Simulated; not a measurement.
ZnSe in the zincblende structure, relaxed with r2SCAN in a plane-wave code. Space group F-43m (No. 216), cubic; a = 5.665 Å in the conventional setting, 22.72 Å³ an atom. Zn has 4 Se at 2.45 Å; Se has 4 Zn at 2.45 Å.

The axes x, y and z are those of this cell:
```xyz
2
Lattice="0.0000 2.8324 2.8324 2.8324 0.0000 2.8324 2.8324 2.8324 0.0000" Properties=species:S:1:pos:R:3 pbc="T T T"
Zn    0.0000    0.0000    0.0000
Se    1.4162    1.4162    1.4162
```

Unstrained: The PBE gap is direct at Γ: 1.294 eV. With r2SCAN the gap is 1.869 eV and direct, at Γ. The HSE06 gap is direct at Γ: 2.422 eV. Meshes: PBE 8×8×8, r2SCAN 8×8×8, HSE06 6×6×6. Strains are changes of length per length. After each strain the atoms were relaxed again with r2SCAN within the symmetry that the strain leaves, so tilts or polar shifts that break it weren't tested; points keep the names that they have in the unstrained zone. (Simulation; spin polarisation is off.)

Task: One strain changed the r2SCAN stress by xx +3.48, yy +3.48, zz +5.22 GPa (compression positive) and the gap by +0.092 eV (PBE), +0.106 eV (r2SCAN), +0.113 eV (HSE06). Which kind of strain was it, and roughly how large?

Result: Uniaxial -5.44 % along z, other directions held. The pattern of the stress gives the kind; the size needs the stiffness, so it is an estimate.

Task: Estimate what uniaxial +5.16 % along [111], other directions held does to the gap.

Result: PBE: the gap goes from 1.294 to 0.980 eV (-0.314 eV); with r2SCAN the top three valence levels at Γ, degenerate before, become 2+1 from the top over 288 meV. r2SCAN: the gap goes from 1.869 to 1.528 eV (-0.341 eV). HSE06: the gap goes from 2.422 to 2.064 eV (-0.358 eV). The r2SCAN energy rises by 21.2 meV an atom.

Task: Estimate what epitaxial +4.29 % in the plane normal to [111], free normal strain -2.53 % does to the gap.

Result: PBE: the gap goes from 1.294 to 0.879 eV (-0.415 eV); with r2SCAN the top three valence levels at Γ, degenerate before, become 1+2 from the top over 279 meV. r2SCAN: the gap goes from 1.869 to 1.400 eV (-0.469 eV). HSE06: the gap goes from 2.422 to 1.924 eV (-0.498 eV). The r2SCAN energy rises by 32.1 meV an atom.

Spin-orbit coupling is left out.

The meshes of the hybrids are coarse, so their gaps aren't converged to the digits shown.

The splittings at Γ are without spin-orbit coupling, which regroups them where it is of like size or larger.

Wall times with 2 atoms in the input: PBE single point (4 runs), 1.6 to 2.2 s each; r2SCAN single point (4 runs), 3.8 to 4.9 s each; HSE06 single point (4 runs), 41 to 90 s each. They ran on 4 threads of Intel Xeon at 2.5 GHz (Skylake/Cascade Lake), where recorded. Launch command of the longest: `dft run input.yaml --threads 4 --pin off --max-ram 4608MiB --backend cpu --events-out ev --progress --plain --runs-dir out`. This isn't a like-for-like benchmark. Some hosts were shared, so the times are rough. The program was a development build.
